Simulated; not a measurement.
Computed with an electronic-structure code, DFT PBE, scalar-relativistic, plane waves, PAW, and for the lanthanide a 4f-in-core norm-conserving potential. Settings: cutoff 690 eV, Γ-centred meshes spaced at most about 0.3 Å⁻¹, and about 0.25 Å⁻¹ or finer for metals (2π included), Gaussian smearing. No spin polarisation.

Temperature and zero-point effects are left out.

Question: Order these relaxed structures of TmGa₃Hg₃As₂N₄ by energy, lowest first, with the energy over the lowest of them.
A.

Space group Pmm2 (No. 25). a = 3.265 Å, b = 3.298 Å, c = 22.754 Å, α = 90.00°, β = 90.00°, γ = 90.00°
| atom | site | symmetry | x | y | z |
| --- | --- | --- | --- | --- | --- |
| Tm | 1b | mm2 | 0.0000 | 0.5000 | 0.3647 |
| Ga | 1c | mm2 | 0.5000 | 0.0000 | 0.4770 |
| Ga | 1c | mm2 | 0.5000 | 0.0000 | 0.2532 |
| Ga | 1b | mm2 | 0.0000 | 0.5000 | 0.1541 |
| Hg | 1b | mm2 | 0.0000 | 0.5000 | 0.5921 |
| Hg | 1c | mm2 | 0.5000 | 0.0000 | 0.9247 |
| Hg | 1b | mm2 | 0.0000 | 0.5000 | 0.8062 |
| As | 1a | mm2 | 0.0000 | 0.0000 | 0.0696 |
| As | 1d | mm2 | 0.5000 | 0.5000 | 0.6898 |
| N | 1a | mm2 | 0.0000 | 0.0000 | 0.5234 |
| N | 1d | mm2 | 0.5000 | 0.5000 | 0.4260 |
| N | 1d | mm2 | 0.5000 | 0.5000 | 0.2028 |
| N | 1a | mm2 | 0.0000 | 0.0000 | 0.3014 |

B.

Space group P3m1 (No. 156). a = 3.462 Å, b = 3.462 Å, c = 22.437 Å, α = 90.00°, β = 90.00°, γ = 120.00°
```
atom  site  symmetry       x       y       z
  Tm    1a       3m. 0.0000  0.0000  0.0017
  Ga    1b       3m. 0.3333  0.6667  0.1356
  Ga    1c       3m. 0.6667  0.3333  0.2510
  Ga    1b       3m. 0.3333  0.6667  0.3660
  Hg    1c       3m. 0.6667  0.3333  0.5433
  Hg    1c       3m. 0.6667  0.3333  0.8575
  Hg    1a       3m. 0.0000  0.0000  0.7578
  As    1a       3m. 0.0000  0.0000  0.6310
  As    1c       3m. 0.6667  0.3333  0.4253
   N    1c       3m. 0.6667  0.3333  0.9488
   N    1b       3m. 0.3333  0.6667  0.0516
   N    1c       3m. 0.6667  0.3333  0.1659
   N    1b       3m. 0.3333  0.6667  0.2806
```

C.

Space group P3m1 (No. 156). a = 6.562 Å, b = 6.562 Å, c = 10.486 Å, α = 90.00°, β = 90.00°, γ = 120.00°
| atom | site | symmetry | x | y | z |
| --- | --- | --- | --- | --- | --- |
| Tm | 1a | 3m. | 0.0000 | 0.0000 | 0.0522 |
| Ga | 3d | .m. | 0.9961 | 0.4981 | 0.9694 |
| Hg | 3d | .m. | 0.5004 | 0.0008 | 0.4742 |
| As | 1b | 3m. | 0.3333 | 0.6667 | 0.6374 |
| As | 1c | 3m. | 0.6667 | 0.3333 | 0.3080 |
| N | 3d | .m. | 0.8301 | 0.6603 | 0.9748 |
| N | 1b | 3m. | 0.3333 | 0.6667 | 0.9772 |

Answer: A (0 meV/atom), C (21 meV/atom), B (74 meV/atom). Counting As or N atoms around Ga, Hg and Tm (for each partner element, those within 1.25 times its shortest distance or 1.15 times the sum of covalent radii, where it is the nearest in units of that sum or under 1.3; the shortest distance is added where it is long for a bond; a slash parts the counts of unlike sites): A has Tm 4, Ga 4, Hg 2 from 3.1 Å/2 from 3.7 Å/4; C has Tm 3, Ga 3, Hg 2; B has Tm 6, Ga 4, Hg 1/4. All come from invented guesses. The lowest form computed isn't among them: it has space group P1 (No. 1), 20.5 Å³/atom and lies 8 meV/atom below the best shown.

The k mesh leaves some 4 meV/atom of noise in the energy of each metallic cell. No dispersion correction is applied, so the spacing and binding between layers, chains or molecules are poorly described (Pmm2, P3m1 at 30.1 Å³/atom), and this can change margins and order among such cells. Spin–orbit coupling, which can matter for Hg, is left out. Cells relaxed within their symmetry can be saddle points. Some candidate types were left out of the draw beforehand, so a known form may be missing.

The lanthanide is trivalent by construction, without f bands, f moments or other valences.
